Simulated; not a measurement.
Method: DFT PBE, scalar-relativistic, plane waves, PAW. Cutoff 420 eV, Γ-centred meshes of about 0.25 Å⁻¹ or finer for metals and 0.3 Å⁻¹ for insulators (2π included), Gaussian smearing. Collinear spin where magnetic atoms keep a moment.

These are static total energies at zero pressure.

Two forms of Ni₂TeO₂ were relaxed alike.

A. (no moments) Space group Immm (No. 71), orthorhombic, a = 3.486 Å, b = 3.573 Å, c = 11.104 Å. Around Ni lie 2 O at 1.84 Å, 2 O at 2.17 Å and 2 Te at 2.59 Å; Te is surrounded by 4 Ni at 2.59 Å; around O lie 2 Ni at 1.84 Å and 2 Ni at 2.17 Å.

B. (opposed, unequal moments up to 0.6 μB) Space group P3m1 (No. 156), trigonal, a = 3.087 Å, c = 7.871 Å. Around Ni on its first site lie 3 O at 1.96 Å and 3 O at 2.13 Å; Ni on its second site is surrounded by 3 O at 2.18 Å and 3 Te at 2.55 Å; around Te lie 3 Ni at 2.55 Å; around O on its first site lie 3 Ni at 1.96 Å; O on its second site is surrounded by 6 Ni at 2.13–2.18 Å.

Question: Which would you expect to be lower, and how large is the difference?

Answer: A is lower, by 171 meV/atom. A has space group Immm (No. 71), 13.8 Å³/atom and no gap on its mesh; B has space group P3m1 (No. 156), 13.0 Å³/atom and no gap. Counting O or Te atoms around Ni (for each partner element, those within 1.25 times its shortest distance or 1.15 times the sum of covalent radii, where it is the nearest in units of that sum or under 1.3; a plus sign parts groups by distance over the sum of covalent radii; a slash parts the counts of unlike sites), A has Ni 4+2 and B has Ni 3+3/6. Their magnetic states differ too. Both come from trial cells of a structure search.

No dispersion correction is applied, so the spacing and binding between layers, chains or molecules are poorly described (P3m1), and this can change margins and order among such cells. These runs have no spin–orbit coupling, which can matter for Te. A magnetic state wasn't ruled out in cells without spin, among them Immm. No Hubbard U is applied to the 3d shell of Ni. Another magnetic order may lie lower. With atoms moved at random, A came back. B had no clear such test and can be a saddle point.

Timing: 4 of the runs behind this (1 unconverged or failed) lasted 1.8 to 5.5 min of wall time each, on 1 to 3 threads of Intel Xeon 6975P-C (Granite Rapids). For example: PBE cell relaxation (2 runs, 5 atoms), 1.8 to 3.6 min each on one thread; PBE phonon run, 5.5 min on 3 threads. Launch command of the longest: `dft run input.yaml --threads 3 --pin off --max-ram 7680MiB --backend cpu --events-out ev --progress --plain --runs-dir out`. The times give a sense of scale, and aren't a controlled comparison. The hosts were shared, so the times are rough. The program was a development build.
